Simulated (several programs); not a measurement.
Many methods on one cell: K2Se (antifluorite)

Measured values to be reproduced:
- volume: 37.93 Å³ an atom (from the lattice constants; cubic lattice constant; a printed reference work on crystal structures of fluorite and antifluorite compounds)

Antifluorite K2Se, relaxed with r2SCAN in the unnamed code, was computed with several methods. The symmetry is Fm-3m (No. 225, cubic); conventional cell a = 7.681 Å, 37.76 Å³ an atom. Around Se lie 8 K at 3.33 Å; around K lie 4 Se at 3.33 Å. No spin polarisation and no zero-point or thermal motion.

```xyz
3
Lattice="0.0000 3.8405 3.8405 3.8405 0.0000 3.8405 3.8405 3.8405 0.0000" Properties=species:S:1:pos:R:3 pbc="T T T"
Se    0.0000    0.0000    0.0000
K     1.9202    1.9202    1.9202
K     5.7607    5.7607    5.7607
```

Gaps and times are for a single point on this cell; volume and bulk modulus come from each method's own relaxation or energy curve at fixed shape. Times are rough, from shared hosts (Intel Xeon Platinum 8488C). A dagger marks a closed or tiny gap in a crystal that DFT finds insulating: a failure of the method or a wrong SCF state. A star marks a curve whose lowest point is an end point. PM6 (MOPAC), PM7 (MOPAC), GFN1-xTB (tblite), GFN2-xTB (tblite) treat a cluster of cells at its zone centre, which samples few k points: where these miss a band edge, the gap comes out too large for that reason alone. Gaps from k meshes are read at a limited set of points (mesh, symmetry points, PBE's band edges), so each method's own least gap may be somewhat smaller. xTB and the PM methods were fitted mostly to molecules, and can miss a solid's gap by electronvolts. Minimal bases can be far off for gaps. Times of the plane-wave ladder aren't listed, since it ran on unlike processors and cards. G0W0 is at finite bands, cutoff and mesh. d marks a direct gap, i an indirect one (no mark: not told apart), a dash a value that wasn't computed or didn't pass its checks.

```tsv
method	kind	gap (eV)	own volume (Å³/atom)	bulk modulus (GPa)	atoms computed	processor time
light PBE (260 eV and a coarse mesh)	light plane-wave	2.12 i	–	–	3	0.74 s
PBE	semilocal	2.15 i	38.70	16	3	–
PM7 (MOPAC)	semi-empirical	7.72	–	–	cluster	–
PM6 (MOPAC)	semi-empirical	5.80	–	–	cluster	–
r2SCAN	semilocal	2.54 i	37.76	18	3	–
GFN1-xTB (tblite)	tight binding	0.00†	33.33*	14*	cluster	–
GFN2-xTB (tblite)	tight binding	1.75	–	–	cluster	–
PBE/SZV (CP2K)	small basis	0.83 i	41.23*	16*	3	–
PBE/single zeta (GPAW)	small basis	1.55 d	–	–	3	–
PBE/DZVP (CP2K)	small basis	2.21 i	39.08	16	3	–
G0W0@r2SCAN (140 eV screening cutoff)	many-body	3.90	–	–	3	–
G0W0@PBE (210 eV screening cutoff)	many-body	3.72	–	–	3	–
```

Against r2SCAN (2.54 eV) and with closed or daggered gaps left aside, the nearest gap at the points sampled is that of PBE/DZVP (CP2K) (-0.33 eV) and the farthest that of PM7 (MOPAC) (+5.18 eV). r2SCAN is only a yardstick of convenience: semilocal gaps usually lie below measured ones, which GLLB-SC and hybrids aim to mend.

Volumes against r2SCAN's: PBE +2.5 %, PBE/DZVP (CP2K) +3.5 %.

Runs without a result: GLLB-SC (GPAW) (single point).

Comparison with experiment:
- Volume, measured 37.93 Å³ an atom: PBE +2.0 %, r2SCAN -0.4 %, PBE/DZVP (CP2K) +3.1 %.
The calculations are for a static lattice; samples hold vibrations, temperature and, in optical gaps, excitons. A measured value is shown where most reports agree with it, and only for the quantities listed.

The runs are scalar-relativistic, without spin-orbit coupling.
